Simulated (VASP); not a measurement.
Wanted: the native input for a VASP 6.6.1 run.

```yaml
Task: single point
Functional: PBE
Potentials_or_basis: VASP PAW PBE potentials, release 64 (Mn_pv, O, Ba_sv)
Cutoff: 520 eV
k_mesh: 5 × 5 × 5
Occupations: fermi-dirac, width 0.0196 eV
Spin: collinear spin, typed start
Starting_moments: "[2.4, 0.0, 0.0, 0.0, 0.0] μB"
Dipole_correction: no
Further_INCAR_settings: ALGO = Fast; EDIFF = 1e-06; NBANDS = 32
```

The structure of BaMnO3 lies in POSCAR:

```
BaMnO3
1.0
    3.8709229000      0.0000000000      0.0000000000
    0.0000000000      3.8709229000      0.0000000000
    0.0000000000      0.0000000000      3.8709229000
Mn O Ba
1 3 1
Direct
    0.0000000000      0.0000000000      0.0000000000
    0.5000000000      0.0000000000      0.0000000000
    0.0000000000      0.5000000000      0.0000000000
    0.0000000000      0.0000000000      0.5000000000
    0.5000000000      0.5000000000      0.5000000000
```

The cell was built by a generator and needn't be a form met in nature.

These files were run (other wordings do the same):

INCAR

```
SYSTEM = BaMnO3
PREC     = Accurate       ! precision mode
ENCUT    = 520            ! plane-wave cutoff, eV
EDIFF    = 1E-6           ! SCF threshold, eV
ISMEAR   = -1             ! smearing method
SIGMA    = 0.0196         ! smearing width, eV
LREAL    = .False.        ! projectors in reciprocal space
LASPH    = .True.         ! aspherical terms in the spheres
NELM     = 150            ! most SCF steps
ALGO     = Fast           ! electronic algorithm
ISIF     = 2              ! what is computed and relaxed
LWAVE    = .False.        ! write WAVECAR
LCHARG   = .False.        ! write CHGCAR
ISPIN    = 2              ! spin polarisation
MAGMOM   = 2.4 0 0 0 0    ! initial moments
LORBIT   = 11             ! projections on sites
LMAXMIX  = 4              ! l up to which the mixer works
GGA      = PE             ! functional
NBANDS   = 32             ! bands
```

KPOINTS

```
Automatic mesh
0
Gamma
  5 5 5
  0 0 0
```

Potentials or basis: VASP PAW PBE potentials, release 64 (Mn_pv, O, Ba_sv).

The run is started by

```sh
$ cat potpaw_PBE.64/Mn_pv/POTCAR potpaw_PBE.64/O/POTCAR potpaw_PBE.64/Ba_sv/POTCAR > POTCAR
$ mpirun -np 1 vasp_std > vasp.out
```

It gave:

```
Pressure                                              : 11.4 GPa
Band gap on the k mesh                                : none (metal or under the smearing width)
Net moment                                            : 3.00 μB per cell
Site moments                                          : Mn +2.63; O +0.07; Ba +0.01 μB
Valence electrons inside the program's atomic spheres : Mn 11.60; O 5.02; Ba 8.07
```

Caveat: a cell with one magnetic atom can't hold antiferromagnetic order, which such compounds often take; semilocal functionals often make such compounds metallic where correlation or magnetic order opens a gap, which also shifts bond lengths.

Run time: 44 s on 1 thread of Intel(R) Xeon(R) Platinum 8488C (Sapphire Rapids) (shared host), peak memory 0.19 GiB.
